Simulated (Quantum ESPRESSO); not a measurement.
# two Co on Zn sites of ZnO, 3.21 Å apart: parallel and opposed starts

Does two Co on Zn sites of ZnO, 3.21 Å apart prefer parallel or opposed moments?

Main program and level: Quantum ESPRESSO 7.5; PBE; plane waves with GBRV 1.5 PBE potentials, no spin-orbit coupling.

## Step 1: The starting structure

The cell holds 16 atoms: 2 Co, 8 O and 6 Zn. Its edges and angles: a = 6.500 Å, b = 6.500 Å, c = 5.207 Å, α = 90.0°, β = 90.0°, γ = 120.0°. It derives from ZnO.

The lattice constants of the host were typed from memory of published values.

## Step 2: Run 1 (ferro ++)

The signs are those of the starting moments on the seeded atoms, the atoms that are given a moment.

pw.in reads:

```
&CONTROL
  calculation = 'scf'
  prefix = 'pwscf'
  outdir = './tmp'
  pseudo_dir = './pseudo'
  disk_io = 'nowf'
/
&SYSTEM
  ibrav = 0
  celldm(1) = 8
  nat = 16
  ntyp = 3
  ecutwfc = 40
  ecutrho = 280
  nbnd = 126
  occupations = 'smearing'
  smearing = 'fd'
  degauss = 0.00367493
  nspin = 2
  starting_magnetization(1) = 0.1588
  starting_magnetization(2) = 0
  starting_magnetization(3) = 0
/
&ELECTRONS
  conv_thr = 3.2d-08
  electron_maxstep = 150
  mixing_beta = 0.3
/
ATOMIC_SPECIES
Co     58.9332 co_pbe_v1.2.uspp.F.UPF
O      15.9990 o_pbe_v1.2.uspp.F.UPF
Zn     65.3800 zn_pbe_v1.uspp.F.UPF
CELL_PARAMETERS alat
   1.5354024762584    0.0000000000000    0.0000000000000
  -0.7677012381292    1.3296975200411    0.0000000000000
   0.0000000000000    0.0000000000000    1.2299754913658
ATOMIC_POSITIONS crystal
Co      0.1666666700    0.3333333300    0.0000000000
Co      0.3333333300    0.1666666700    0.5000000000
O       0.1666666700    0.3333333300    0.3820000000
O       0.3333333300    0.1666666700    0.8820000000
Zn      0.1666666700    0.8333333300    0.0000000000
Zn      0.3333333300    0.6666666700    0.5000000000
O       0.1666666700    0.8333333300    0.3820000000
O       0.3333333300    0.6666666700    0.8820000000
Zn      0.6666666700    0.3333333300    0.0000000000
Zn      0.8333333300    0.1666666700    0.5000000000
O       0.6666666700    0.3333333300    0.3820000000
O       0.8333333300    0.1666666700    0.8820000000
Zn      0.6666666700    0.8333333300    0.0000000000
Zn      0.8333333300    0.6666666700    0.5000000000
O       0.6666666700    0.8333333300    0.3820000000
O       0.8333333300    0.6666666700    0.8820000000
K_POINTS automatic
4 4 5 0 0 0
```

Run with:

```sh
> OMP_NUM_THREADS=1 mpirun -n 4 pw.x -nk 4 -in pw.in > pw.out
```

Log:

```text
Program PWSCF v.7.5 starts

     Message from routine setup:
     using ibrav=0 with symmetry is DISCOURAGED, use correct ibrav instead

     K-points division:     npool     =       4
     Subspace diagonalization in iterative solution of the eigenvalue problem:

     G-vector sticks info
     --------------------
     sticks:   dense  smooth     PW     G-vecs:    dense   smooth      PW
     Sum        2905    1663    475               101633    43977    6555

     Using Slab Decomposition

     bravais-lattice index     =            0
     lattice parameter (alat)  =       8.0000  a.u.
     unit-cell volume          =    1285.7055 (a.u.)^3
     number of atoms/cell      =           16
     number of atomic types    =            3
     number of electrons       =       202.00
     number of Kohn-Sham states=          126
     kinetic-energy cutoff     =      40.0000  Ry
     charge density cutoff     =     280.0000  Ry
     scf convergence threshold =      3.2E-08
     mixing beta               =       0.3000
     number of iterations used =            8  plain     mixing
     Exchange-correlation= SLA  PW   PBE  PBE
                           (   1   4   3   4   0   0   0)

     celldm(1)=   8.000000  celldm(2)=   0.000000  celldm(3)=   0.000000
     celldm(4)=   0.000000  celldm(5)=   0.000000  celldm(6)=   0.000000

     crystal axes: (cart. coord. in units of alat)
               a(1) = (   1.535402   0.000000   0.000000 )
               a(2) = (  -0.767701   1.329698   0.000000 )
               a(3) = (   0.000000   0.000000   1.229975 )

     reciprocal axes: (cart. coord. in units 2 pi/alat)
               b(1) = (  0.651295  0.376025 -0.000000 )
               b(2) = (  0.000000  0.752051  0.000000 )
               b(3) = (  0.000000 -0.000000  0.813024 )

     PseudoPot. # 1 for Co read from file:
     co_pbe_v1.2.uspp.F.UPF
     Pseudo is Ultrasoft + core correction, Zval = 17.0
     Generated by new atomic code, or converted to UPF format
     Using radial grid of  863 points,  6 beta functions with:
                l(1) =   0
                l(2) =   0
                l(3) =   1
                l(4) =   1
                l(5) =   2
                l(6) =   2
     Q(r) pseudized with  8 coefficients,  rinner =    1.200   1.200   1.200
                                                       1.200   1.200

     PseudoPot. # 2 for O  read from file:
     o_pbe_v1.2.uspp.F.UPF
     Pseudo is Ultrasoft + core correction, Zval =  6.0
     Generated by new atomic code, or converted to UPF format
     Using radial grid of  737 points,  5 beta functions with:
                l(1) =   0
                l(2) =   0
                l(3) =   1
                l(4) =   1
                l(5) =   2
     Q(r) pseudized with  8 coefficients,  rinner =    0.900   0.900   0.900
                                                       0.900   0.900

     PseudoPot. # 3 for Zn read from file:
     zn_pbe_v1.uspp.F.UPF
     Pseudo is Ultrasoft, Zval = 20.0
     Generated by new atomic code, or converted to UPF format
     Using radial grid of  943 points,  6 beta functions with:
                l(1) =   0
                l(2) =   0
                l(3) =   1
                l(4) =   1
                l(5) =   2
                l(6) =   2
     Q(r) pseudized with  8 coefficients,  rinner =    1.100   1.100   1.100
                                                       1.100   1.100

     atomic species   valence    mass     pseudopotential
     Co               17.00    58.93320     Co( 1.00)
     O                 6.00    15.99900     O ( 1.00)
     Zn               20.00    65.38000     Zn( 1.00)

     Starting magnetic structure
     atomic species   magnetization
     Co              0.159
     O               0.000
     Zn              0.000

      4 Sym. Ops. (no inversion) found ( 3 have fractional translation)

   Cartesian axes

     site n.     atom                  positions (alat units)
         1        Co     tau(   1) = (   0.0000000   0.4432325   0.0000000  )
         2        Co     tau(   2) = (   0.3838506   0.2216163   0.6149877  )
         3        O      tau(   3) = (   0.0000000   0.4432325   0.4698506  )
         4        O      tau(   4) = (   0.3838506   0.2216163   1.0848384  )
         5        Zn     tau(   5) = (  -0.3838506   1.1080813   0.0000000  )
         6        Zn     tau(   6) = (  -0.0000000   0.8864650   0.6149877  )
         7        O      tau(   7) = (  -0.3838506   1.1080813   0.4698506  )
         8        O      tau(   8) = (  -0.0000000   0.8864650   1.0848384  )
         9        Zn     tau(   9) = (   0.7677012   0.4432325   0.0000000  )
        10        Zn     tau(  10) = (   1.1515518   0.2216163   0.6149877  )
        11        O      tau(  11) = (   0.7677012   0.4432325   0.4698506  )
        12        O      tau(  12) = (   1.1515518   0.2216163   1.0848384  )
        13        Zn     tau(  13) = (   0.3838506   1.1080813   0.0000000  )
        14        Zn     tau(  14) = (   0.7677012   0.8864650   0.6149877  )
        15        O      tau(  15) = (   0.3838506   1.1080813   0.4698506  )
        16        O      tau(  16) = (   0.7677012   0.8864650   1.0848384  )

     number of k points=    21  Fermi-Dirac smearing, width (Ry)=  0.0037
                       cart. coord. in units 2pi/alat
        k(    1) = (   0.0000000   0.0000000   0.0000000), wk =   0.0125000
        k(    2) = (   0.0000000   0.0000000   0.1626049), wk =   0.0250000
        k(    3) = (   0.0000000   0.0000000   0.3252097), wk =   0.0250000
        k(    4) = (   0.0000000   0.1880127   0.0000000), wk =   0.0500000
        k(    5) = (   0.0000000   0.1880127   0.1626049), wk =   0.1000000
        [... 16 further k-points ...]

     Dense  grid:   101633 G-vectors     FFT dimensions: (  72,  72,  54)

     Smooth grid:    43977 G-vectors     FFT dimensions: (  50,  50,  40)

     Check: negative core charge=   -0.000014
     Generating pointlists ...
     new r_m :   0.1924 (alat units)  1.5391 (a.u.) for type    1
     new r_m :   0.1924 (alat units)  1.5391 (a.u.) for type    2
     new r_m :   0.1924 (alat units)  1.5391 (a.u.) for type    3

     Initial potential from superposition of free atoms

     starting charge     199.9991, renormalised to     202.0000
     Starting wfcs are  136 randomized atomic wfcs

     Self-consistent Calculation

     iteration #  1     ecut=    40.00 Ry     beta= 0.30
     Davidson diagonalization with overlap
     ethr =  1.00E-02,  avg # of iterations =  4.1

     total energy              =   -3610.09875523 Ry
     estimated scf accuracy    <      35.88846898 Ry

     total magnetization       =     0.41 Bohr mag/cell
     absolute magnetization    =     0.94 Bohr mag/cell

     iteration #  2     ecut=    40.00 Ry     beta= 0.30
     Davidson diagonalization with overlap
     ethr =  1.00E-02,  avg # of iterations =  3.0

     total energy              =   -3617.21111127 Ry
     estimated scf accuracy    <     115.27740457 Ry

     total magnetization       =     0.07 Bohr mag/cell
     absolute magnetization    =     0.20 Bohr mag/cell

     iteration #  3     ecut=    40.00 Ry     beta= 0.30
     Davidson diagonalization with overlap
     ethr =  1.00E-02,  avg # of iterations =  3.5

     total energy              =   -3624.74076557 Ry
     estimated scf accuracy    <       4.21293984 Ry

     total magnetization       =     5.20 Bohr mag/cell
     absolute magnetization    =     5.20 Bohr mag/cell

     [... further iterations left out ...]

     iteration # 12     ecut=    40.00 Ry     beta= 0.30
     Davidson diagonalization with overlap
     ethr =  3.49E-09,  avg # of iterations =  2.0

     total energy              =   -3624.92989945 Ry
     estimated scf accuracy    <       0.00000158 Ry

     total magnetization       =     6.05 Bohr mag/cell
     absolute magnetization    =     6.10 Bohr mag/cell

     iteration # 13     ecut=    40.00 Ry     beta= 0.30
     Davidson diagonalization with overlap
     ethr =  7.81E-10,  avg # of iterations =  2.0

     total energy              =   -3624.92990004 Ry
     estimated scf accuracy    <       0.00000027 Ry

     total magnetization       =     6.05 Bohr mag/cell
     absolute magnetization    =     6.10 Bohr mag/cell

     iteration # 14     ecut=    40.00 Ry     beta= 0.30
     Davidson diagonalization with overlap
     ethr =  1.36E-10,  avg # of iterations =  2.0

     total energy              =   -3624.92990024 Ry
     estimated scf accuracy    <       0.00000008 Ry

     total magnetization       =     6.05 Bohr mag/cell
     absolute magnetization    =     6.10 Bohr mag/cell

     iteration # 15     ecut=    40.00 Ry     beta= 0.30
     Davidson diagonalization with overlap
     ethr =  4.12E-11,  avg # of iterations =  2.0

     Magnetic moment per site  (integrated on atomic sphere of radius R)
     atom   1 (R=0.192)  charge= 14.2830  magn=  2.3691
     atom   2 (R=0.192)  charge= 14.2830  magn=  2.3691
     atom   3 (R=0.192)  charge=  5.4273  magn=  0.1578
     atom   4 (R=0.192)  charge=  5.4273  magn=  0.1578
     atom   5 (R=0.192)  charge= 17.4194  magn=  0.0106
     atom   6 (R=0.192)  charge= 17.4194  magn=  0.0106
     atom   7 (R=0.192)  charge=  5.4310  magn=  0.0839
     atom   8 (R=0.192)  charge=  5.4310  magn=  0.0839
     atom   9 (R=0.192)  charge= 17.4194  magn=  0.0106
     atom  10 (R=0.192)  charge= 17.4194  magn=  0.0106
     atom  11 (R=0.192)  charge=  5.4310  magn=  0.0839
     atom  12 (R=0.192)  charge=  5.4310  magn=  0.0839
     atom  13 (R=0.192)  charge= 17.4203  magn=  0.0068
     atom  14 (R=0.192)  charge= 17.4203  magn=  0.0068
     atom  15 (R=0.192)  charge=  5.4330  magn=  0.0009
     atom  16 (R=0.192)  charge=  5.4330  magn=  0.0009

     End of self-consistent calculation

     [... lines left out ...]
     the Fermi energy is    10.6217 ev

!    total energy              =   -3624.92990038 Ry
     estimated scf accuracy    <       0.00000002 Ry
     smearing contrib. (-TS)   =      -0.00109828 Ry
     internal energy E=F+TS    =   -3624.92880209 Ry

     The total energy is F=E-TS. E is the sum of the following terms:
     one-electron contribution =   -2867.19231018 Ry
     hartree contribution      =    1520.43323102 Ry
     xc contribution           =    -377.72224428 Ry
     ewald contribution        =   -1900.44747866 Ry

     total magnetization       =     6.05 Bohr mag/cell
     absolute magnetization    =     6.10 Bohr mag/cell

     convergence has been achieved in  15 iterations

=------------------------------------------------------------------------------=
   JOB DONE.
=------------------------------------------------------------------------------=
```

Wall time 4.8 min (4 MPI ranks of Arm Neoverse V2, shared host); peak memory 1.3 GiB; 19 min of CPU time.

Spin moment in the atom's sphere by atom:

| atom | spin moment in the atom's sphere (μB) |
| --- | --- |
| Co1 | 2.37 |
| Co2 | 2.37 |
| O3 | 0.16 |
| O4 | 0.16 |
| Zn5 | 0.01 |
| Zn6 | 0.01 |
| O7 | 0.08 |
| O8 | 0.08 |
| Zn9 | 0.01 |
| Zn10 | 0.01 |
| O11 | 0.08 |
| O12 | 0.08 |
| Zn13 | 0.01 |
| Zn14 | 0.01 |
| O15 | 0.00 |
| O16 | 0.00 |

Read from the output:

```
smearing term TS       : 0.01494 eV
magnetization          : 6.052 μB
absolute magnetization : 6.103 μB
final state            : ferromagnetic
```

Spin density in the ac plane at fractional y = 0.167, with atoms of Co and O and Zn within 0.2 Å of it.

Values in e/Å³, 8 rows by 16 columns, each cell a mean:
```
0.0 0.0 0.0 0.0 0.1 0.3 0.1 0.0 0.0 0.0 0.0 0.0 0.0 0.1 0.1 0.0
0.0 0.0 0.0 0.0 0.1 0.2 0.1 0.0 0.0 0.0 0.0 0.0 0.0 0.1 0.0 0.0
0.0 0.0 0.0 0.0 0.1 0.2 0.1 0.0 0.0 0.0 0.0 0.0 0.0 0.0 0.0 0.0
0.0 0.0 0.0 0.2 1.5 4.9 1.8 0.2 0.0 0.0 0.0 0.0 0.0 0.0 0.0 0.0
0.0 0.0 0.0 0.1 0.8 2.8 1.1 0.1 0.0 0.0 0.0 0.0 0.0 0.0 0.0 0.0
0.0 0.0 0.0 0.0 0.1 0.1 0.1 0.0 0.0 0.0 0.0 0.0 0.0 0.0 0.0 0.0
0.0 0.0 0.0 0.0 0.0 0.0 0.0 0.0 0.0 0.0 0.0 0.0 0.0 0.0 0.0 0.0
0.1 0.1 0.1 0.0 0.0 0.0 0.0 0.0 0.0 0.0 0.0 0.0 0.0 0.0 0.0 0.0
```
Columns run along a (6.5 Å), rows up along c (5.2 Å). Atoms in or near the plane, at fractional coordinates: Co at (0.33, 0.50), O at (0.33, 0.88), Zn at (0.83, 0.50), O at (0.83, 0.88).

Valence density in the ac plane at fractional y = 0.167, with atoms of Co and O and Zn within 0.2 Å of it. It is the smooth field of the valence electrons, not physical close to the nuclei.

Ten steps, logarithmic in the rise over the least value, from '_' (0 e/Å³) to '@' (62 e/Å³), each cell a mean:
```
________::====--..________::====--..
________::++++==..________::++++==..
________..--==::..________..--==::..
__________..::..____________..::..__
__________..::..____________......__
________::++**==..________::++**--..
________--##%%**..________--%%@@**..
________--####++..________--##%%++..
________..----::__________..----::__
____________________________________
____________________________________
____________________________________
____________________________________
________....::..__________....::..__
```
Columns run along a (6.5 Å), rows up along c (5.2 Å). Atoms in or near the plane, at fractional coordinates: Co at (0.33, 0.50), O at (0.33, 0.88), Zn at (0.83, 0.50), O at (0.83, 0.88).

(Continued in part 2 of 2.)

[Logs and program files are shortened in this print: banners, set-up blocks, solver, clock and traceback lines can be left out without a mark of their own.]

[Logs are printed without paths, hosts, clocks, repeated set-up lines and the standing remarks that a program may print on its own settings, such as how far it seeks lower states.]

[Hosts, paths, dates, database ids (printed as entryN), source tags and the programs' standing remarks are cut or masked in the printed files.]

[Where a cell is said to come from a database of computed structures, the database is the Materials Project.]
